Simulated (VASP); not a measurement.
# H₂S, self-consistent run: which settings are enough?

H₂S, molecule in box, 3 atoms in the cell. PBE; PAW potentials S, H (PBE set). VASP 6.6.1. The cell is changed on purpose: last atom moved by 0.08 Å along z.

Wanted: energy within 2 meV/atom.

What the run is for: energy.

Caution: the series after EDIFF ran at its loose choice, so their scatter is partly unfinished convergence.

POSCAR:
```
H2S
1.0
   11.0000000000      0.0000000000      0.0000000000
    0.0000000000     11.0000000000      0.0000000000
    0.0000000000      0.0000000000     10.0000000000
S H
1 2
Direct
    0.5506772700      0.4636454500      0.5359100000
    0.5145318200      0.5798545500      0.5277600000
    0.4516863600      0.4239636400      0.4788900000
```

The series start from Plane-wave cutoff (eV): 340; Precision mode (PREC): Accurate; Electronic threshold (eV): 1e-6; Bands in all (NBANDS): 15; Aspherical gradient terms in the spheres (LASPH): yes; Projection operators (LREAL): Auto, ROPT -0.00025; Electronic algorithm: ALGO=Normal; Delay and inner steps: defaults; Use of symmetry (ISYM): defaults; Density mixing: defaults. Each series keeps the choices made before it, and each single choice may use up half of a tolerance.

## Plane-wave cutoff (eV)

| Plane-wave cutoff (eV) | Energy less reference (meV/atom) | SCF iterations |
|---|---|---|
| 260 | 28.7 | 23 |
| 300 | 15.5 | 23 |
| 340 | 8.6 | 22 |
| 390 | 4.2 | 22 |
| 470 | 1.2 | 22 |
| 590 (reference) | 0.0 | 22 |

Chosen: 590; the next looser run is off by more than half of the tolerance, so convergence isn't shown beyond this value.

## Precision mode (PREC)

| Precision mode (PREC) | Energy less reference (meV/atom) | SCF iterations | Time (s) |
|---|---|---|---|
| Low | 0.0 | 22 | 11 |
| Normal | 0.0 | 22 | 26 |
| Accurate (reference) | 0.0 | 22 | 69 |

Chosen: Low, the loosest value from which every tighter one stays within half of the tolerance.

## Electronic threshold (eV)

| Electronic threshold (eV) | Energy less reference (meV/atom) | SCF iterations | Time (s) |
|---|---|---|---|
| 0.001 | 3.6 | 9 | 4.9 |
| 0.0001 | 0.0 | 18 | 8.7 |
| 1e-5 | 0.0 | 20 | 12 |
| 1e-6 | 0.0 | 22 | 11 |
| 1e-7 | 0.0 | 25 | 15 |
| 1e-8 (reference) | 0.0 | 29 | 14 |

Chosen: 0.0001.

## Bands in all (NBANDS)

| Bands in all (NBANDS) | Energy less reference (meV/atom) | SCF iterations | Time (s) |
|---|---|---|---|
| 5 | 0.0 | 18 | 5.0 |
| 6 | 0.0 | 18 | 5.9 |
| 8 | 0.0 | 17 | 7.8 |
| 10 | 0.0 | 17 | 6.6 |
| 15 | 0.0 | 18 | 8.7 |
| 26 (reference) | 0.0 | 18 | 12 |

Chosen: 5.

## Aspherical gradient terms in the spheres (LASPH)

| Aspherical gradient terms in the spheres (LASPH) | Energy less reference (meV/atom) | SCF iterations | Time (s) |
|---|---|---|---|
| yes | 0.0 | 18 | 5.0 |
| no | 3.1 | 18 | 4.0 |

Chosen: yes; no other choice that stays within half of the tolerance saves 30 % of the time.

## Projection operators (LREAL)

| Projection operators (LREAL) | Energy less reference (meV/atom) | SCF iterations | Time (s) |
|---|---|---|---|
| Auto, ROPT -0.005 | 1.4 | 18 | 4.9 |
| Auto, ROPT -0.002 | -0.9 | 18 | 5.0 |
| Auto, ROPT -0.001 | -0.8 | 18 | 5.0 |
| Auto, ROPT -0.0005 | -0.1 | 18 | 5.0 |
| Auto, ROPT -0.00025 | -0.1 | 18 | 5.0 |
| Auto, ROPT -0.0001 | -0.1 | 18 | 5.0 |
| False (reference) | 0.0 | 18 | 5.0 |

Chosen: Auto, ROPT -0.002.

## Electronic algorithm

| Electronic algorithm | Energy less reference (meV/atom) | SCF iterations | Time (s) |
|---|---|---|---|
| ALGO=Normal | 0.0 | 18 | 5.0 |
| ALGO=Fast | 0.0 | 17 | 4.6 |
| ALGO=VeryFast | 0.8 | 20 | 4.2 |
| ALGO=All ISEARCH=1 | 0.0 | 13 | 4.2 |
| ALGO=All ISEARCH=0 | 0.0 | 13 | 4.3 |
| ALGO=Damped TIME=0.4 | 0.0 | 26 | 5.4 |
| ALGO=Damped TIME=0.1 | 0.0 | 47 | 9.4 |

Chosen: ALGO=Normal.

## Delay and inner steps

| Delay and inner steps | Energy less reference (meV/atom) | SCF iterations | Time (s) |
|---|---|---|---|
| defaults | 0.0 | 18 | 5.0 |
| NELMDL=-2 | 0.0 | 18 | 6.0 |
| NELMDL=-8 | 0.0 | 20 | 5.5 |
| NELMDL=-12 | 0.0 | 25 | 6.2 |
| NRMM=2 | 0.0 | 19 | 5.1 |
| NRMM=6 | 0.0 | 19 | 5.9 |
| WEIMIN=0.001 | 0.0 | 18 | 5.3 |

Chosen: defaults.

## Use of symmetry (ISYM)

| Use of symmetry (ISYM) | Energy less reference (meV/atom) | SCF iterations | Time (s) |
|---|---|---|---|
| defaults | 0.0 | 18 | 5.0 |
| ISYM=1 | 0.0 | 18 | 5.4 |
| ISYM=0 | 0.0 | 18 | 6.2 |
| ISYM=-1 | 0.0 | 18 | 5.7 |

Chosen: defaults.

## Density mixing

| Density mixing | Energy less reference (meV/atom) | SCF iterations |
|---|---|---|
| defaults | 0.0 | 18 |
| AMIN=0.01 | 0.0 | 18 |
| AMIX=0.2 AMIN=0.01 | 0.0 | 21 |
| BMIX=3.0 AMIN=0.01 | 1.1 | 22 |
| AMIX=0.1 BMIX=0.0001 | -0.1 | 12 |
| MIXPRE=2 | 0.0 | 17 |
| BMIX=0.0001 | 0.0 | 11 |
| INIMIX=0 | 0.0 | 11 |

Chosen: BMIX=0.0001; it ran faster than the first row here, though the host's load varied.

All of these runs have EDIFF = 0.0001, as chosen above, so part of the differences may be unfinished self-consistency or another electronic state.

## All choices together

| Input | Energy less reference (meV/atom) | Time (s) |
|---|---|---|
| the program's defaults (naive) | 33.9 | 5.9 |
| chosen settings | -0.9 | 3.5 |
| reference settings throughout | 0.0 | 97 |

The chosen settings stay within the tolerance of the reference run, but the reference itself isn't shown to be converged in: Plane-wave cutoff (eV).

## The input

INCAR:
```
  GGA = PE
  ISMEAR = 0
  SIGMA = 0.03
  LWAVE = F
  LCHARG = F
  ISIF = 0
  PREC = Low
  LASPH = T
  LREAL = Auto
  ALGO = Normal
  EDIFF = 1E-4
  NELM = 120
  GGA_COMPAT = F
  ENCUT = 590
  EFERMI = MIDGAP
  NBANDS = 5
  ROPT = -0.002 -0.002
  BMIX = 1E-4
```

KPOINTS:
```
k-points
0
Gamma
  1 1 1
```

Commands:
```
cat potpaw_PBE.64/S/POTCAR potpaw_PBE.64/H/POTCAR > POTCAR
mpirun -np 1 vasp_gam > vasp.out
```

The chosen input took VASP 6.6.1 3.5 s on 1 core (Intel Xeon Platinum 8559C (Emerald Rapids)), a shared host.

## An input that fails: smearing far too wide

It runs to its end, but against the unchanged starting input it is off by 56.4 meV/atom in the energy.

Changes against the starting input:
```
- SIGMA = 0.03
- NELM = 120
+ SIGMA = 2.0
+ NELM = 77
```
